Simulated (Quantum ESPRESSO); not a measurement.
# TiO (F-43m) in Quantum ESPRESSO: equation of state

How stiff is TiO in PBE, and what volume does it want? The cell is scaled to several volumes.

Program: Quantum ESPRESSO 7.5. These are calculated values, not measurements. Logs are shortened: lines on timing, memory, paths and dates and some standing lists are left out, and cuts for length are marked.

### 1 Starting point

Symmetry: F-43m, No. 216, cubic system. Conventional cell: a = 4.939 Å, b = 4.939 Å, c = 4.939 Å, α = 90.00°, β = 90.00°, γ = 90.00°. Around Ti (site symmetry -43m) lie 4 O at 2.14 Å. Around O (site symmetry -43m) lie 4 Ti at 2.14 Å.

The cell comes from a database or a generator and needn't be the stable form of this composition.

### 2 Single point, PBE, 14.15 Å³/atom

Input file pw.in:

```
&CONTROL
  calculation = 'scf'
  prefix = 'pwscf'
  outdir = './tmp'
  pseudo_dir = './pseudo'
  tprnfor = .true.
  tstress = .true.
  disk_io = 'nowf'
/
&SYSTEM
  ibrav = 0
  nat = 2
  ntyp = 2
  ecutwfc = 55
  ecutrho = 440
  nbnd = 15
  occupations = 'smearing'
  smearing = 'fd'
  degauss = 0.00367493
/
&ELECTRONS
  conv_thr = 4d-10
  electron_maxstep = 120
  mixing_beta = 0.5
/
ATOMIC_SPECIES
Ti    47.8670 ti_pbe_v1.4.uspp.F.UPF
O     15.9990 O.pbe-n-kjpaw_psl.0.1.UPF
CELL_PARAMETERS angstrom
   0.0000000000    2.4188837791    2.4188837791
   2.4188837791    0.0000000000    2.4188837791
   2.4188837791    2.4188837791    0.0000000000
ATOMIC_POSITIONS crystal
Ti     0.0000000000    0.0000000000    0.0000000000
O      0.2500000000    0.2500000000    0.2500000000
K_POINTS automatic
9 9 9 0 0 0
```

Potentials or basis: SSSP 1.3 efficiency PBE.

Command:

```bash
OMP_NUM_THREADS=1 pw.x -in pw.in > pw.out
```

pw.out:

```text
This program is part of the open-source Quantum ESPRESSO suite
     for quantum simulation of materials; please cite
         "P. Giannozzi et al., J. Phys.:Condens. Matter 21 395502 (2009);
         "P. Giannozzi et al., J. Phys.:Condens. Matter 29 465901 (2017);
         "P. Giannozzi et al., J. Chem. Phys. 152 154105 (2020);
     in publications or presentations arising from this work. More details at

     file O.pbe-n-kjpaw_psl.0.1.UPF: wavefunction(s)  2P renormalized
     Message from routine setup:
     using ibrav=0 with symmetry is DISCOURAGED, use correct ibrav instead

     G-vector sticks info
     --------------------
     sticks:   dense  smooth     PW     G-vecs:    dense   smooth      PW
     Sum        1273     637    199                29795    10489    1837

     Using Slab Decomposition

     bravais-lattice index     =            0
     lattice parameter (alat)  =       6.4644  a.u.
     unit-cell volume          =     191.0168 (a.u.)^3
     number of atoms/cell      =            2
     number of atomic types    =            2
     number of electrons       =        18.00
     number of Kohn-Sham states=           15
     kinetic-energy cutoff     =      55.0000  Ry
     charge density cutoff     =     440.0000  Ry
     scf convergence threshold =      4.0E-10
     mixing beta               =       0.5000
     number of iterations used =            8  plain     mixing
     Exchange-correlation= SLA  PW   PBX  PBC
                           (   1   4   3   4   0   0   0)

     celldm(1)=   6.464410  celldm(2)=   0.000000  celldm(3)=   0.000000
     celldm(4)=   0.000000  celldm(5)=   0.000000  celldm(6)=   0.000000

     crystal axes: (cart. coord. in units of alat)
               a(1) = (   0.000000   0.707107   0.707107 )
               a(2) = (   0.707107   0.000000   0.707107 )
               a(3) = (   0.707107   0.707107   0.000000 )

     reciprocal axes: (cart. coord. in units 2 pi/alat)
               b(1) = ( -0.707107  0.707107  0.707107 )
               b(2) = (  0.707107 -0.707107  0.707107 )
               b(3) = (  0.707107  0.707107 -0.707107 )

     PseudoPot. # 1 for Ti read from file:
     ti_pbe_v1.4.uspp.F.UPF
     Pseudo is Ultrasoft + core correction, Zval = 12.0
     Generated by new atomic code, or converted to UPF format
     Using radial grid of  851 points,  6 beta functions with:
                l(1) =   0
                l(2) =   0
                l(3) =   1
                l(4) =   1
                l(5) =   2
                l(6) =   2
     Q(r) pseudized with  6 coefficients,  rinner =    1.000   1.000   1.000
                                                       1.000   1.000

     PseudoPot. # 2 for O  read from file:
     O.pbe-n-kjpaw_psl.0.1.UPF
     Pseudo is Projector augmented-wave + core cor, Zval =  6.0
     Generated using "atomic" code by A. Dal Corso  v.5.0.99 svn rev. 10869
     Shape of augmentation charge: BESSEL
     Using radial grid of 1095 points,  4 beta functions with:
                l(1) =   0
                l(2) =   0
                l(3) =   1
                l(4) =   1
     Q(r) pseudized with 0 coefficients

     atomic species   valence    mass     pseudopotential
     Ti               12.00    47.86700     Ti( 1.00)
     O                 6.00    15.99900     O ( 1.00)

     24 Sym. Ops. (no inversion) found

   Cartesian axes

     site n.     atom                  positions (alat units)
         1        Ti     tau(   1) = (   0.0000000   0.0000000   0.0000000  )
         2        O      tau(   2) = (   0.3535534   0.3535534   0.3535534  )

     number of k points=    35  Fermi-Dirac smearing, width (Ry)=  0.0037
                       cart. coord. in units 2pi/alat
        k(    1) = (   0.0000000   0.0000000   0.0000000), wk =   0.0027435
        k(    2) = (   0.0785674   0.0785674  -0.0785674), wk =   0.0219479
        k(    3) = (   0.1571348   0.1571348  -0.1571348), wk =   0.0219479
        k(    4) = (   0.2357023   0.2357023  -0.2357023), wk =   0.0219479
        k(    5) = (   0.3142697   0.3142697  -0.3142697), wk =   0.0219479
        k(    6) = (   0.1571348   0.0000000  -0.0000000), wk =   0.0164609
[... 27 lines left out ...]
        k(   34) = (  -0.0000000  -0.4714045   0.6285394), wk =   0.0658436
        k(   35) = (  -0.0785674  -0.3928371   0.7071068), wk =   0.0658436

     Dense  grid:    29795 G-vectors     FFT dimensions: (  45,  45,  45)

     Smooth grid:    10489 G-vectors     FFT dimensions: (  32,  32,  32)

     Check: negative core charge=   -0.000004

     Initial potential from superposition of free atoms

     starting charge      17.0000, renormalised to      18.0000

     negative rho (up, down):  1.338E-03 0.000E+00
     Starting wfcs are   14 randomized atomic wfcs +    1 random wfcs

     Self-consistent Calculation

     iteration #  1     ecut=    55.00 Ry     beta= 0.50
     Davidson diagonalization with overlap
     ethr =  1.00E-02,  avg # of iterations =  4.8

     negative rho (up, down):  1.671E-03 0.000E+00

     total energy              =    -160.93525647 Ry
     estimated scf accuracy    <       0.34971813 Ry

     iteration #  2     ecut=    55.00 Ry     beta= 0.50
     Davidson diagonalization with overlap
     ethr =  1.94E-03,  avg # of iterations =  2.2

     negative rho (up, down):  8.518E-04 0.000E+00

     total energy              =    -160.97002509 Ry
     estimated scf accuracy    <       0.60963140 Ry

     iteration #  3     ecut=    55.00 Ry     beta= 0.50
     Davidson diagonalization with overlap
     ethr =  1.94E-03,  avg # of iterations =  1.7

     negative rho (up, down):  5.273E-04 0.000E+00

     total energy              =    -161.07651347 Ry
     estimated scf accuracy    <       0.01552676 Ry

     iteration #  4     ecut=    55.00 Ry     beta= 0.50
     Davidson diagonalization with overlap
     ethr =  8.63E-05,  avg # of iterations =  2.3

     negative rho (up, down):  3.640E-04 0.000E+00

     total energy              =    -161.07862777 Ry
     estimated scf accuracy    <       0.00123654 Ry

     iteration #  5     ecut=    55.00 Ry     beta= 0.50
     Davidson diagonalization with overlap
     ethr =  6.87E-06,  avg # of iterations =  3.3

     negative rho (up, down):  3.652E-04 0.000E+00

     total energy              =    -161.07871336 Ry
     estimated scf accuracy    <       0.00027095 Ry
[... 19 lines left out ...]
     iteration #  8     ecut=    55.00 Ry     beta= 0.50
     Davidson diagonalization with overlap
     ethr =  2.69E-09,  avg # of iterations =  1.9

     negative rho (up, down):  3.643E-04 0.000E+00

     total energy              =    -161.07874524 Ry
     estimated scf accuracy    <       0.00000005 Ry

     iteration #  9     ecut=    55.00 Ry     beta= 0.50
     Davidson diagonalization with overlap
     ethr =  2.85E-10,  avg # of iterations =  2.0

     negative rho (up, down):  3.643E-04 0.000E+00

     total energy              =    -161.07874525 Ry
     estimated scf accuracy    <       0.00000007 Ry

     iteration # 10     ecut=    55.00 Ry     beta= 0.50
     Davidson diagonalization with overlap
     ethr =  2.85E-10,  avg # of iterations =  2.0

     negative rho (up, down):  3.643E-04 0.000E+00

     total energy              =    -161.07874526 Ry
     estimated scf accuracy    <          4.7E-10 Ry

     iteration # 11     ecut=    55.00 Ry     beta= 0.50
     Davidson diagonalization with overlap
     ethr =  2.62E-12,  avg # of iterations =  2.0

     negative rho (up, down):  3.643E-04 0.000E+00

     End of self-consistent calculation

          k = 0.0000 0.0000 0.0000 (  1363 PWs)   bands (ev):

   -47.0682 -23.2455 -23.2455 -23.2455  -9.4968   4.6682   4.6682   4.6682
     9.7552  11.4748  11.4748  13.7118  13.7118  13.7118  23.9950

          k = 0.0786 0.0786-0.0786 (  1309 PWs)   bands (ev):

   -47.0660 -23.2697 -23.2484 -23.2484  -9.4451   4.5025   4.7093   4.7093
    10.2352  11.4144  11.4144  13.5291  13.7153  13.7153  22.5040

          k = 0.1571 0.1571-0.1571 (  1324 PWs)   bands (ev):

   -47.0604 -23.3303 -23.2559 -23.2559  -9.3174   4.2284   4.8073   4.8073
    11.2083  11.3454  11.3454  13.2593  13.6339  13.6339  20.2549

          k = 0.2357 0.2357-0.2357 (  1326 PWs)   bands (ev):

   -47.0540 -23.3981 -23.2643 -23.2643  -9.1779   4.0947   4.9072   4.9072
    11.4275  11.4275  11.4312  13.3725  13.3725  13.8964  18.4071

          k = 0.3143 0.3143-0.3143 (  1311 PWs)   bands (ev):

   -47.0498 -23.4418 -23.2698 -23.2698  -9.0904   4.0916   4.9646   4.9646
    11.1214  11.6270  11.6270  13.0523  13.0523  15.0179  17.1890

          k = 0.1571 0.0000-0.0000 (  1323 PWs)   bands (ev):

   -47.0653 -23.2708 -23.2529 -23.2529  -9.4280   4.4316   4.7358   4.7358
    10.3976  11.2214  11.5486  13.6172  13.6366  13.6366  23.1273

          k = 0.2357 0.0786-0.0786 (  1329 PWs)   bands (ev):

   -47.0608 -23.3159 -23.2615 -23.2594  -9.3261   4.2123   4.8099   4.8287
    10.9911  11.2515  11.5853  13.2766  13.5241  13.6946  21.2283

          k = 0.3143 0.1571-0.1571 (  1326 PWs)   bands (ev):

   -47.0546 -23.3785 -23.2702 -23.2696  -9.1916   4.0959   4.8763   4.9356
    10.9609  11.6020  11.6480  13.2846  13.3506  13.8952  19.2635

          k = 0.3928 0.2357-0.2357 (  1314 PWs)   bands (ev):

   -47.0497 -23.4274 -23.2804 -23.2749  -9.0882   4.1290   4.9051   5.0049
    10.9596  11.3894  11.7335  13.0156  13.1872  15.0679  17.7716

          k =-0.2357-0.3928 0.3928 (  1325 PWs)   bands (ev):
[... 79 lines left out ...]
          k = 0.3143 0.1571-0.0000 (  1327 PWs)   bands (ev):

   -47.0560 -23.3538 -23.2815 -23.2645  -9.2214   4.0918   4.8778   4.9229
    10.7908  11.6684  11.7517  13.0437  13.6160  13.6775  20.5904

          k = 0.3928 0.2357-0.0786 (  1310 PWs)   bands (ev):

   -47.0506 -23.3978 -23.2998 -23.2733  -9.1066   4.1281   4.8679   5.0323
    10.7472  11.3607  11.7881  12.9270  13.4504  14.7252  19.1644

          k =-0.2357-0.3928 0.5500 (  1315 PWs)   bands (ev):

   -47.0471 -23.4269 -23.3094 -23.2806  -9.0343   4.2585   4.8136   5.0995
    10.5296  11.2826  11.7663  12.8692  13.1875  16.1562  17.7732

          k = 0.4714 0.1571-0.0000 (  1316 PWs)   bands (ev):

   -47.0485 -23.4054 -23.3045 -23.2885  -9.0619   3.9589   5.0386   5.1614
    10.2248  11.5600  11.9657  12.8727  13.2559  14.9330  20.2128

          k =-0.1571-0.4714 0.6285 (  1317 PWs)   bands (ev):

   -47.0452 -23.4205 -23.3256 -23.2948  -8.9959   4.1350   4.9497   5.2412
    10.0663  11.1789  11.9379  12.7611  13.1724  16.4285  19.0735

          k =-0.0786-0.3928 0.5500 (  1302 PWs)   bands (ev):

   -47.0445 -23.4177 -23.3405 -23.2927  -8.9814   4.3483   4.7790   5.2360
     9.9870  11.1731  11.8279  12.7628  13.1785  17.6306  17.9763

          k = 0.0000-0.3143 0.4714 (  1316 PWs)   bands (ev):

   -47.0466 -23.4087 -23.3313 -23.2832  -9.0242   4.3091   4.7569   5.1524
    10.3677  11.0928  11.8666  12.7563  13.3466  16.1590  18.9743

          k =-0.0786-0.5500 0.7071 (  1315 PWs)   bands (ev):

   -47.0436 -23.4362 -23.3190 -23.3064  -8.9625   3.9297   5.1887   5.3478
     9.7936  11.2722  12.0473  12.6258  12.9721  16.6876  19.6230

          k =-0.0000-0.4714 0.6285 (  1306 PWs)   bands (ev):

   -47.0431 -23.4259 -23.3385 -23.3040  -8.9534   4.1382   5.0167   5.3405
     9.7263  11.1379  11.9402  12.6521  13.1011  17.5989  19.1619

          k =-0.0786-0.3928 0.7071 (  1309 PWs)   bands (ev):

   -47.0434 -23.4170 -23.3430 -23.3053  -8.9587   4.2942   4.8375   5.3408
     9.7838  10.9841  12.0018  12.6166  13.2271  17.7064  19.1116

     the Fermi energy is    11.0987 ev

!    total energy              =    -161.07874526 Ry
     estimated scf accuracy    <          1.0E-11 Ry
     smearing contrib. (-TS)   =      -0.00182192 Ry
     internal energy E=F+TS    =    -161.07692334 Ry

     The total energy is F=E-TS. E is the sum of the following terms:
     one-electron contribution =     -60.44318051 Ry
     hartree contribution      =      37.18715884 Ry
     xc contribution           =     -25.39908833 Ry
     ewald contribution        =    -102.90398350 Ry
     one-center paw contrib.   =      -9.51782983 Ry

     convergence has been achieved in  11 iterations

     negative rho (up, down):  3.643E-04 0.000E+00

     Forces acting on atoms (cartesian axes, Ry/au):

     atom    1 type  1   force =    -0.00000000   -0.00000000    0.00000000
     atom    2 type  2   force =     0.00000000    0.00000000   -0.00000000

     Total force =     0.000000     Total SCF correction =     0.000000

     Computing stress (Cartesian axis) and pressure

     negative rho (up, down):  3.643E-04 0.000E+00
          total   stress  (Ry/bohr**3)                   (kbar)     P=     -167.83
  -0.00114087   0.00000000   0.00000000         -167.83        0.00        0.00
   0.00000000  -0.00114087   0.00000000            0.00     -167.83        0.00
   0.00000000   0.00000000  -0.00114087            0.00        0.00     -167.83

=------------------------------------------------------------------------------=
   JOB DONE.
=------------------------------------------------------------------------------=
```

Wall time 16 s (1 thread of Intel Xeon Platinum 8259CL at 2.50GHz (Skylake/Cascade Lake), shared host); peak memory 0.16 GiB.

Results:

```
Free energy            : -2191.5880 eV
Pressure               : -16.8 GPa
Band gap on the k mesh : none (metal or under the smearing width)
```

Caveat: semilocal functionals often make such compounds metallic where correlation or magnetic order opens a gap, which also shifts bond lengths.

### 3 Single point, PBE, 14.45 Å³/atom

pw.in, as its differences from that of step 2:

```diff
@@ -29,5 +29,5 @@
 CELL_PARAMETERS angstrom
-   0.0000000000    2.4188837791    2.4188837791
-   2.4188837791    0.0000000000    2.4188837791
-   2.4188837791    2.4188837791    0.0000000000
+   0.0000000000    2.4359187332    2.4359187332
+   2.4359187332    0.0000000000    2.4359187332
+   2.4359187332    2.4359187332    0.0000000000
 ATOMIC_POSITIONS crystal
```

Potentials or basis: SSSP 1.3 efficiency PBE.

Command:

```bash
OMP_NUM_THREADS=1 pw.x -in pw.in > pw.out
```

Wall time 16 s (1 thread of Intel Xeon Platinum 8259CL at 2.50GHz (Skylake/Cascade Lake), shared host); peak memory 0.16 GiB.

Results (log left out):

```
Free energy            : -2191.5218 eV
Pressure               : -18.6 GPa
Band gap on the k mesh : none (metal or under the smearing width)
```

Caveat: semilocal functionals often make such compounds metallic where correlation or magnetic order opens a gap, which also shifts bond lengths.

### 4 Single point, PBE, 14.76 Å³/atom

pw.in, as its differences from that of step 3:

```diff
@@ -29,5 +29,5 @@
 CELL_PARAMETERS angstrom
-   0.0000000000    2.4359187332    2.4359187332
-   2.4359187332    0.0000000000    2.4359187332
-   2.4359187332    2.4359187332    0.0000000000
+   0.0000000000    2.4527187036    2.4527187036
+   2.4527187036    0.0000000000    2.4527187036
+   2.4527187036    2.4527187036    0.0000000000
 ATOMIC_POSITIONS crystal
```

Command:

```bash
OMP_NUM_THREADS=1 pw.x -in pw.in > pw.out
```

Wall time 16 s (1 thread of Intel Xeon Platinum 8259CL at 2.50GHz (Skylake/Cascade Lake), shared host); peak memory 0.16 GiB.

Results (log left out):

```
Free energy            : -2191.4491 eV
Pressure               : -20.2 GPa
Band gap on the k mesh : none (metal or under the smearing width)
```

Caveat: semilocal functionals often make such compounds metallic where correlation or magnetic order opens a gap, which also shifts bond lengths.

### 5 Single point, PBE, 15.06 Å³/atom

pw.in, as its differences from that of step 4:

```diff
@@ -29,5 +29,5 @@
 CELL_PARAMETERS angstrom
-   0.0000000000    2.4527187036    2.4527187036
-   2.4527187036    0.0000000000    2.4527187036
-   2.4527187036    2.4527187036    0.0000000000
+   0.0000000000    2.4692916300    2.4692916300
+   2.4692916300    0.0000000000    2.4692916300
+   2.4692916300    2.4692916300    0.0000000000
 ATOMIC_POSITIONS crystal
```

Command:

```bash
OMP_NUM_THREADS=1 pw.x -in pw.in > pw.out
```

Wall time 17 s (1 thread of Intel Xeon Platinum 8259CL at 2.50GHz (Skylake/Cascade Lake), shared host); peak memory 0.16 GiB.

It converged, with:

```
Free energy            : -2191.3708 eV
Pressure               : -21.6 GPa
Band gap on the k mesh : none (metal or under the smearing width)
```

Caveat: semilocal functionals often make such compounds metallic where correlation or magnetic order opens a gap, which also shifts bond lengths.

### 6 Single point, PBE, 15.36 Å³/atom

pw.in, as its differences from that of step 5:

```diff
@@ -29,5 +29,5 @@
 CELL_PARAMETERS angstrom
-   0.0000000000    2.4692916300    2.4692916300
-   2.4692916300    0.0000000000    2.4692916300
-   2.4692916300    2.4692916300    0.0000000000
+   0.0000000000    2.4856450313    2.4856450313
+   2.4856450313    0.0000000000    2.4856450313
+   2.4856450313    2.4856450313    0.0000000000
 ATOMIC_POSITIONS crystal
```

Potentials or basis: SSSP 1.3 efficiency PBE.

Command:

```bash
OMP_NUM_THREADS=1 pw.x -in pw.in > pw.out
```

Run time: 18 s. Hardware: 1 thread of Intel Xeon Platinum 8259CL at 2.50GHz (Skylake/Cascade Lake), shared host; peak memory 0.17 GiB.

It converged, with:

* Free energy: -2191.2876 eV
* Pressure: -22.8 GPa
* Band gap on the k mesh: none (metal or under the smearing width)

Caveat: semilocal functionals often make such compounds metallic where correlation or magnetic order opens a gap, which also shifts bond lengths.

### 7 Single point, PBE, 15.66 Å³/atom

pw.in, as its differences from that of step 6:

```diff
@@ -29,5 +29,5 @@
 CELL_PARAMETERS angstrom
-   0.0000000000    2.4856450313    2.4856450313
-   2.4856450313    0.0000000000    2.4856450313
-   2.4856450313    2.4856450313    0.0000000000
+   0.0000000000    2.5017860357    2.5017860357
+   2.5017860357    0.0000000000    2.5017860357
+   2.5017860357    2.5017860357    0.0000000000
 ATOMIC_POSITIONS crystal
```

Command:

```bash
OMP_NUM_THREADS=1 pw.x -in pw.in > pw.out
```

It took 23 s on 1 thread of Intel Xeon Platinum 8259CL at 2.50GHz (Skylake/Cascade Lake), shared host; peak memory 0.17 GiB.

The run converged. Its results:

- Free energy: -2191.2002 eV
- Pressure: -23.9 GPa
- Band gap on the k mesh: none (metal or under the smearing width)

Caveat: semilocal functionals often make such compounds metallic where correlation or magnetic order opens a gap, which also shifts bond lengths.

### 8 Single point, PBE, 15.96 Å³/atom

pw.in, as its differences from that of step 7:

```diff
@@ -29,5 +29,5 @@
 CELL_PARAMETERS angstrom
-   0.0000000000    2.5017860357    2.5017860357
-   2.5017860357    0.0000000000    2.5017860357
-   2.5017860357    2.5017860357    0.0000000000
+   0.0000000000    2.5177214082    2.5177214082
+   2.5177214082    0.0000000000    2.5177214082
+   2.5177214082    2.5177214082    0.0000000000
 ATOMIC_POSITIONS crystal
```

Command:

```bash
OMP_NUM_THREADS=1 pw.x -in pw.in > pw.out
```

Run time: 26 s. Hardware: 1 thread of Intel Xeon Platinum 8259CL at 2.50GHz (Skylake/Cascade Lake), shared host; peak memory 0.17 GiB.

It converged, with:

```
Free energy            : -2191.1091 eV
Pressure               : -24.8 GPa
Band gap on the k mesh : none (metal or under the smearing width)
```

Caveat: semilocal functionals often make such compounds metallic where correlation or magnetic order opens a gap, which also shifts bond lengths.

### 9 Equation of state, PBE

Potentials or basis: SSSP 1.3 efficiency PBE.

No new run: the results of the series are fitted here.

Results:

```yaml
Equilibrium_volume: outside the volumes run
```

Energy against volume, from the lowest point:
```tsv
volume (Å³/atom)	energy (meV/atom)
14.153	0.00
14.454	33.09
14.755	69.43
15.056	108.57
15.357	150.18
15.659	193.90
15.960	239.44
```
